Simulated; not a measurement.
## Relaxing P₂Ir

Level of theory: DFT PBE, scalar-relativistic, plane waves, PAW. Cutoff 420 eV, Γ-centred k mesh, Gaussian smearing, no spin polarisation in the final step.

P₂Ir was placed on the Cu2Sb structure type (P4/nmm, No. 129), with Ir in place of Sb, P in place of Cu, at a guessed volume.

```
CELL_PARAMETERS angstrom
3.86818 0.00000 0.00000
0.00000 3.86818 0.00000
0.00000 0.00000 5.90208
ATOMIC_POSITIONS crystal
P 0.00000 0.00000 0.00000
P 0.50000 0.50000 0.00000
P 0.00000 0.50000 0.27000
P 0.50000 0.00000 0.73000
Ir 0.00000 0.50000 0.70000
Ir 0.50000 0.00000 0.30000
```

Cell and atoms relax at zero pressure; the relaxation can't lower the symmetry of the start. After a coarse first stage the cell is made exact in the group found at 0.06 Å.

Energies over the elements count from the elements' standard structures at the same level, with no empirical corrections.

(1) Which crystal results?

(2) What are its volume, energy, density and gap?

Results:

(1) It keeps P4/nmm (No. 129), but not the shape of the type it started on. Conventional cell: a = 3.898 Å, c = 6.346 Å. Around P on Wyckoff site a (2 atoms of the primitive cell) lie 4 Ir at 2.39 Å and 4 P at 2.76 Å; P on Wyckoff site c (2 atoms of the primitive cell) is coordinated by 1 Ir at 2.31 Å; Ir is coordinated by 5 P at 2.31–2.39 Å and 4 P at 3.03 Å.

Space group P4/nmm:1 (No. 129). a = 3.898 Å, b = 3.898 Å, c = 6.346 Å, α = 90.00°, β = 90.00°, γ = 90.00°
| atom | site | symmetry | x | y | z |
| --- | --- | --- | --- | --- | --- |
| P | 2a | -4m2 | 0.0000 | 0.0000 | 0.0000 |
| P | 2c | 4mm | 0.0000 | 0.5000 | 0.4166 |
| Ir | 2c | 4mm | 0.0000 | 0.5000 | 0.7813 |

(2) The volume per atom is 16.07 Å³. The density is 8.75 g/cm³, the energy over the elements is 0.10 eV/atom and the gap on the 10×10×6 mesh is 0 eV (a metal).

The final run used a 10×10×6 mesh on its 6-atom cell and 0.10 eV smearing. For metals, differences of a few meV/atom aren't resolved. Spin–orbit coupling is left out. Symmetry constrained the relaxation, so the result can be a saddle point. The steps took of the order of 80 core-seconds in all.

Cost: 3 runs of about 1.3 core-minutes in all, on AMD EPYC 9B14 (Zen 4) (shared hosts).